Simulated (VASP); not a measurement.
# Vibrations of AlN at several levels of theory, part 2 of 4

How much do the zone-centre frequencies of AlN depend on the functional? The starting structure is a measured crystal structure from the Crystallography Open Database.

VASP 6.6.1.

## (2) Modes with LDA (continued)

Level of this step: LDA; plane waves and PAW (Al, N) (VASP).

Parts of OUTCAR (step 2):

```text
ion  position               nearest neighbor table
   1  0.667  0.333  0.502-   4 1.88   4 1.88   4 1.88   3 1.89   2 3.05   2 3.05   2 3.05   2 3.05
                             2 3.05   2 3.05
   2  0.333  0.667  0.002-   3 1.88   3 1.88   3 1.88   4 1.89   1 3.05   1 3.05   1 3.05   1 3.05
                             1 3.05   1 3.05
   3  0.667  0.333  0.883-   2 1.88   2 1.88   2 1.88   1 1.89
   4  0.333  0.667  0.383-   1 1.88   1 1.88   1 1.88   2 1.89

  LATTYP: Found a hexagonal cell.
 ALAT       =     3.0917057947
 C/A-ratio  =     1.6006565750

 Subroutine GETGRP returns: Found 12 space group operations
 (whereof  6 operations were pure point group operations)

The static configuration has the point symmetry C_3v.
 The point group associated with its full space group is C_6v.

 Found     76 irreducible k-points:

   k-points           NKPTS =     76   k-points in BZ     NKDIM =     76   number of bands    NBANDS=     14

   dimension x,y,z NGX =    24 NGY =   24 NGZ =   40
   dimension x,y,z NGXF=    48 NGYF=   48 NGZF=   80

   ENCUT  =  520.0 eV  38.22 Ry    6.18 a.u.   5.75  5.75  9.20*2*pi/ulx,y,z

   NELECT =      16.0000    total number of electrons

 k-points in reciprocal lattice and weights: Automatic mesh
   0.00000000  0.00000000  0.00000000       0.001
   0.08333333  0.00000000  0.00000000       0.007
   0.16666667  0.00000000  0.00000000       0.007
   0.25000000  0.00000000  0.00000000       0.007
   0.33333333 -0.00000000  0.00000000       0.007
   0.41666667  0.00000000  0.00000000       0.007
   0.50000000  0.00000000  0.00000000       0.003
   0.08333333  0.08333333  0.00000000       0.007
   0.16666667  0.08333333  0.00000000       0.014
[...]
0.33333333  0.25000000  0.50000000       0.014
   0.33333333  0.33333333  0.50000000       0.002

 average (electrostatic) potential at core
       1 -69.6877       2 -69.6877       3 -59.6932       4 -59.6932

  Total       -0.0015560     -0.0015560     -0.0013697     -0.0000000      0.0000000      0.0000000
  in kB       -0.0608565     -0.0608565     -0.0535674     -0.0000000      0.0000000      0.0000000
  external PRESSURE =      -0.0584268 kB  Pullay stress =       0.0000000 kB

  energy-cutoff  :      520.00
  volume of cell :       40.97
      direct lattice vectors                 reciprocal lattice vectors
     3.091705795  0.000000000  0.000000000     0.323446041  0.186741659  0.000000000
    -1.545852897  2.677495759  0.000000000     0.000000000  0.373483318  0.000000000
     0.000000000  0.000000000  4.948759208     0.000000000  0.000000000  0.202070854

 POSITION                                       TOTAL-FORCE (eV/Angst)
 -----------------------------------------------------------------------------------
      1.54585      0.89250      2.48198        -0.000000      0.000000     -0.000902
     -0.00000      1.78500      0.00760         0.000000      0.000000     -0.000902
      1.54585      0.89250      4.37205         0.000000     -0.000000      0.000902
     -0.00000      1.78500      1.89767        -0.000000      0.000000      0.000902
 -----------------------------------------------------------------------------------
    total drift:                               -0.000000      0.000000     -0.000413

 MACROSCOPIC STATIC DIELECTRIC TENSOR (including local field effects in DFT)
 ------------------------------------------------------
           4.400814     0.000000    -0.000000
           0.000000     4.400814     0.000000
           0.000000     0.000000     4.622263
 ------------------------------------------------------

 PIEZOELECTRIC TENSOR (including local field effects)  for field in x, y, z        (C/m^2)
          XX          YY          ZZ          XY          YZ          ZX
  --------------------------------------------------------------------------------
  x     0.00000    -0.00000     0.00000     0.00000     0.00000     0.33439
  y    -0.00000     0.00000     0.00000     0.00000     0.33439     0.00000
  z     0.25591     0.25591    -0.37992     0.00000     0.00000    -0.00000

 BORN EFFECTIVE CHARGES (including local field effects) (in |e|, cummulative output)
 ---------------------------------------------------------------------------------
 ion    1
    1     2.50982     0.00000     0.00000
    2     0.00000     2.50982     0.00000
    3    -0.00000    -0.00000     2.67208
 ion    2
    1     2.50982     0.00000    -0.00000
    2     0.00000     2.50982     0.00000
    3     0.00000     0.00000     2.67208
 ion    3
    1    -2.50982    -0.00000    -0.00000
    2    -0.00000    -2.50982     0.00000
    3     0.00000     0.00000    -2.67208
 ion    4
    1    -2.50982    -0.00000    -0.00000
    2    -0.00000    -2.50982     0.00000
    3    -0.00000    -0.00000    -2.67208

 Eigenvectors and eigenvalues of the dynamical matrix
 ----------------------------------------------------

   1 f  =   21.949216 THz   137.910988 2PiTHz  732.147021 cm-1    90.774621 meV
             X         Y         Z           dx          dy          dz
      1.545853  0.892499  2.481979    -0.000000    0.000000    0.008136
     -0.000000  1.784997  0.007600    -0.000000    0.000000   -0.008136
      1.545853  0.892499  4.372052     0.000000   -0.000000   -0.707060
     -0.000000  1.784997  1.897673     0.000000   -0.000000    0.707060

   2 f  =   20.431458 THz   128.374639 2PiTHz  681.520093 cm-1    84.497684 meV
             X         Y         Z           dx          dy          dz
      1.545853  0.892499  2.481979     0.137202    0.389882   -0.000000
     -0.000000  1.784997  0.007600     0.137202    0.389882   -0.000000
      1.545853  0.892499  4.372052    -0.190452   -0.541199    0.000000
     -0.000000  1.784997  1.897673    -0.190452   -0.541199   -0.000000

   3 f  =   20.431458 THz   128.374639 2PiTHz  681.520093 cm-1    84.497684 meV
             X         Y         Z           dx          dy          dz
      1.545853  0.892499  2.481979     0.389882   -0.137202   -0.000000
     -0.000000  1.784997  0.007600     0.389882   -0.137202   -0.000000
      1.545853  0.892499  4.372052    -0.541199    0.190452    0.000000
     -0.000000  1.784997  1.897673    -0.541199    0.190452    0.000000

   4 f  =   20.102968 THz   126.310675 2PiTHz  670.562843 cm-1    83.139159 meV
             X         Y         Z           dx          dy          dz
      1.545853  0.892499  2.481979     0.127076    0.361112   -0.000000
     -0.000000  1.784997  0.007600    -0.127076   -0.361112   -0.000000
      1.545853  0.892499  4.372052     0.197349    0.560806    0.000000
     -0.000000  1.784997  1.897673    -0.197349   -0.560806   -0.000000

   5 f  =   20.102968 THz   126.310675 2PiTHz  670.562843 cm-1    83.139159 meV
             X         Y         Z           dx          dy          dz
      1.545853  0.892499  2.481979    -0.361112    0.127076    0.000000
     -0.000000  1.784997  0.007600     0.361112   -0.127076    0.000000
      1.545853  0.892499  4.372052    -0.560806    0.197349   -0.000000
     -0.000000  1.784997  1.897673     0.560806   -0.197349   -0.000000

   6 f  =   18.704055 THz   117.521046 2PiTHz  623.900133 cm-1    77.353723 meV
             X         Y         Z           dx          dy          dz
      1.545853  0.892499  2.481979     0.000000   -0.000000    0.413320
     -0.000000  1.784997  0.007600    -0.000000    0.000000    0.413320
      1.545853  0.892499  4.372052     0.000000   -0.000000   -0.573730
     -0.000000  1.784997  1.897673    -0.000000    0.000000   -0.573730

   7 f  =   16.595238 THz   104.270954 2PiTHz  553.557544 cm-1    68.632357 meV
             X         Y         Z           dx          dy          dz
      1.545853  0.892499  2.481979    -0.000000    0.000000    0.707060
     -0.000000  1.784997  0.007600     0.000000    0.000000   -0.707060
      1.545853  0.892499  4.372052    -0.000000   -0.000000    0.008136
     -0.000000  1.784997  1.897673     0.000000   -0.000000   -0.008136

   8 f  =    7.172418 THz    45.065629 2PiTHz  239.246099 cm-1    29.662722 meV
             X         Y         Z           dx          dy          dz
      1.545853  0.892499  2.481979     0.197342    0.560808    0.000000
     -0.000000  1.784997  0.007600    -0.197342   -0.560808    0.000000
      1.545853  0.892499  4.372052    -0.127072   -0.361114    0.000000
     -0.000000  1.784997  1.897673     0.127072    0.361114    0.000000

   9 f  =    7.172418 THz    45.065629 2PiTHz  239.246099 cm-1    29.662722 meV
             X         Y         Z           dx          dy          dz
      1.545853  0.892499  2.481979    -0.560808    0.197342   -0.000000
     -0.000000  1.784997  0.007600     0.560808   -0.197342   -0.000000
      1.545853  0.892499  4.372052     0.361114   -0.127072   -0.000000
     -0.000000  1.784997  1.897673    -0.361114    0.127072   -0.000000

  10 f/i=    0.000569 THz     0.003577 2PiTHz    0.018990 cm-1     0.002354 meV
             X         Y         Z           dx          dy          dz
      1.545853  0.892499  2.481979    -0.445223   -0.361863   -0.000001
     -0.000000  1.784997  0.007600    -0.445223   -0.361863   -0.000001
      1.545853  0.892499  4.372052    -0.320740   -0.260687   -0.000001
     -0.000000  1.784997  1.897673    -0.320740   -0.260687   -0.000001

  11 f/i=    0.000569 THz     0.003577 2PiTHz    0.018990 cm-1     0.002354 meV
             X         Y         Z           dx          dy          dz
      1.545853  0.892499  2.481979    -0.361863    0.445223    0.000000
     -0.000000  1.784997  0.007600    -0.361863    0.445223    0.000000
      1.545853  0.892499  4.372052    -0.260687    0.320740    0.000000
     -0.000000  1.784997  1.897673    -0.260687    0.320740    0.000000

  12 f/i=    0.000581 THz     0.003649 2PiTHz    0.019372 cm-1     0.002402 meV
             X         Y         Z           dx          dy          dz
      1.545853  0.892499  2.481979     0.000001    0.000001   -0.573730
     -0.000000  1.784997  0.007600     0.000001    0.000001   -0.573730
      1.545853  0.892499  4.372052     0.000001    0.000001   -0.413320
     -0.000000  1.784997  1.897673     0.000001    0.000001   -0.413320

 MACROSCOPIC STATIC DIELECTRIC TENSOR IONIC CONTRIBUTION
 ------------------------------------------------------
           3.534509     0.000000    -0.000000
           0.000000     3.534509    -0.000000
          -0.000000    -0.000000     4.780443
 ------------------------------------------------------

 ELASTIC MODULI CONTR FROM IONIC RELAXATION (kBar)
 Direction    XX          YY          ZZ          XY          YZ          ZX
 --------------------------------------------------------------------------------
 XX        -771.7059    359.4050    456.5044     -0.0000      0.0000     -0.0000
 YY         359.4050   -771.7059    456.5044     -0.0000      0.0000      0.0000
 ZZ         456.5044    456.5044  -1010.8940      0.0000     -0.0000     -0.0000
 XY          -0.0000     -0.0000      0.0000   -565.5554     -0.0000     -0.0000
 YZ          -0.0000      0.0000     -0.0000     -0.0000   -145.4270     -0.0000
 ZX          -0.0000      0.0000     -0.0000     -0.0000     -0.0000   -152.0370
 --------------------------------------------------------------------------------

 PIEZOELECTRIC TENSOR IONIC CONTR  for field in x, y, z        (C/m^2)
          XX          YY          ZZ          XY          YZ          ZX
  --------------------------------------------------------------------------------
  x    -0.00000     0.00000    -0.00000    -0.00000    -0.00000    -0.68978
  y    -0.00000     0.00000    -0.00000    -0.00000    -0.67462    -0.00000
  z    -0.93411    -0.93411     2.06852    -0.00000     0.00000     0.00000
```

Energies printed during the response cycles are not total energies of the cell.

LDA: the zone-centre modes are B1 (2) 732.1, E1 681.5, E2 (2) 670.6, A1 623.9, B1 (1) 553.6, E2 (1) 239.2 cm⁻¹.

## (3) Modes with LDA at the measured cell

The atoms were first relaxed in the fixed cell, in a run that isn't shown.

Input file INCAR:

```
SYSTEM = AlN
PREC = Accurate
ENCUT = 520
EDIFF = 1E-08
NELM = 100
ISMEAR = 0
SIGMA = 0.03
LREAL = .FALSE.
ALGO = Normal
GGA = CA
NBANDS = 14
LORBIT = 11
LWAVE = .FALSE.
LCHARG = .FALSE.
KPAR = 8
IBRION = 8
LEPSILON = .TRUE.
LPEAD = .TRUE.
ISIF = 2
```

Input file POSCAR:

```
AlN
1.0
    3.1110000000      0.0000000000      0.0000000000
   -1.5555000000      2.6942050312      0.0000000000
    0.0000000000      0.0000000000      4.9780000000
Al N
2 2
Direct
    0.6666666667      0.3333333333      0.5015599949
    0.3333333333      0.6666666667      0.0015599949
    0.6666666667      0.3333333333      0.8834400051
    0.3333333333      0.6666666667      0.3834400051
```

Input file KPOINTS:

```
Automatic mesh
0
Gamma
12 12 6
0 0 0
```

Potentials, in the order of the species: Al and N (LDA family, release 64).

Command:

```console
$ mpirun -np 8 vasp_std
```

The program printed:

```text
[banner, memory and clock lines left out]
running    8 mpi-ranks, on    1 nodes
[...]
[... a notice as in an earlier step ...]

 LDA part: xc-table for (Slater(with rela. corr.)+CA(PZ))
 , standard interpolation
 POSCAR, INCAR and KPOINTS ok, starting setup
[...]
entering main loop
       N       E                     dE             d eps       ncg     rms          rms(c)
DAV:   1     0.422049967457E+02    0.42205E+02   -0.74139E+03  2128   0.102E+03
DAV:   2    -0.342822679811E+02   -0.76487E+02   -0.69730E+02  2970   0.192E+02
DAV:   3    -0.378626743945E+02   -0.35804E+01   -0.35634E+01  2908   0.427E+01
DAV:   4    -0.378841423153E+02   -0.21468E-01   -0.21466E-01  2326   0.403E+00
[...]
DAV:  13    -0.328327601193E+02    0.17876E-06   -0.11196E-06  2770   0.791E-03    0.112E-03
DAV:  14    -0.328327601373E+02   -0.18009E-07   -0.19529E-08  2418   0.115E-03    0.121E-03
DAV:  15    -0.328327601375E+02   -0.20623E-09   -0.51744E-09  1814   0.581E-04
   1 F= -.32832760E+02 E0= -.32832760E+02  d E =-.131020E-18
[...]
RMM:   9    -0.235354239689E+00   -0.16475E-08   -0.33850E-08 23666   0.739E-05    0.279E-06
 first order change of Fermi-energy  -0.64951E-01
 force on displaced ion       3 direction 1 : -15.620   0.000  -0.000
 Born effective charge ion    3 direction 1 :  -2.513  -0.000  -0.000
 Linear response progress:
  Degree of freedom:   4/  4
       N       E                     dE             d eps       ncg     rms          rms(c)
RMM:   1    -0.249670379670E+00   -0.24967E+00    0.21320E-01  5490   0.322E+00
RMM:   2    -0.248288753777E+00    0.13816E-02   -0.30393E-03  4475   0.407E-01    0.184E-01
RMM:   3    -0.248452071592E+00   -0.16332E-03   -0.20369E-03  4494   0.239E-01    0.838E-02
RMM:   4    -0.249646791455E+00   -0.11947E-02   -0.94031E-04  4766   0.153E-01    0.223E-02
[...]
RMM:  11    -0.249866673895E+00   -0.48375E-07   -0.12153E-07  5365   0.536E-05    0.160E-06
RMM:  12    -0.249866663721E+00    0.10173E-07   -0.81955E-08  4725   0.471E-05    0.732E-07
RMM:  13    -0.249866665327E+00   -0.16052E-08   -0.71846E-08  4076   0.456E-05    0.102E-07
 first order change of Fermi-energy   0.25663E+00
 force on displaced ion       3 direction 3 :  -0.000   0.000 -19.528
 Born effective charge ion    3 direction 3 :   0.000   0.000  -2.674
 Born effective charges drift removed
 Linear response finished
```

Run time: 4.2 min. Hardware: 8 MPI ranks of AMD EPYC 7R43, shared host; peak memory 5.4 GiB.

From OUTCAR (step 3):

```text
  Total       -1.0155687     -1.0155687     -0.9055582      0.0000000      0.0000000     -0.0000000
  in kB      -38.9972843    -38.9972843    -34.7729391      0.0000000      0.0000000     -0.0000000
  external PRESSURE =     -37.5891692 kB  Pullay stress =       0.0000000 kB

 POSITION                                       TOTAL-FORCE (eV/Angst)
 -----------------------------------------------------------------------------------
      1.55550      0.89807      2.49677        -0.000000      0.000000      0.000142
     -0.00000      1.79614      0.00777         0.000000     -0.000000      0.000142
      1.55550      0.89807      4.39776        -0.000000      0.000000     -0.000142
     -0.00000      1.79614      1.90876         0.000000      0.000000     -0.000142
 -----------------------------------------------------------------------------------
    total drift:                               -0.000000      0.000000      0.000678

 MACROSCOPIC STATIC DIELECTRIC TENSOR (including local field effects in DFT)
 ------------------------------------------------------
           4.434684     0.000000     0.000000
          -0.000000     4.434684     0.000000
          -0.000000     0.000000     4.652241
 ------------------------------------------------------

 MACROSCOPIC STATIC DIELECTRIC TENSOR IONIC CONTRIBUTION
 ------------------------------------------------------
           3.674318     0.000000     0.000000
           0.000000     3.674318     0.000000
           0.000000     0.000000     4.947374
 ------------------------------------------------------

[... 1 part as in an earlier step ...]

[... 1 further part left out ...]
```

With LDA at the measured cell the modes are at the top B1 (2) 717.8, E1 663.1 cm⁻¹, at the bottom B1 (1) 543.7, E2 (1) 239.8 cm⁻¹, with 2 more of the listed ones between; the largest shift is -20.2 cm⁻¹, in E2 (2), from LDA.

[end of part 2 of 4]

[Lines on the potential files, build, host, timing and source positions are cut from VASP's logs without a mark.]

[Logs are printed without paths, hosts, clocks, repeated set-up lines and the standing remarks that a program may print on its own settings, such as how far it seeks lower states.]

[Hosts, paths, dates, database ids (printed as entryN), source tags and the programs' standing remarks are cut or masked in the printed files.]
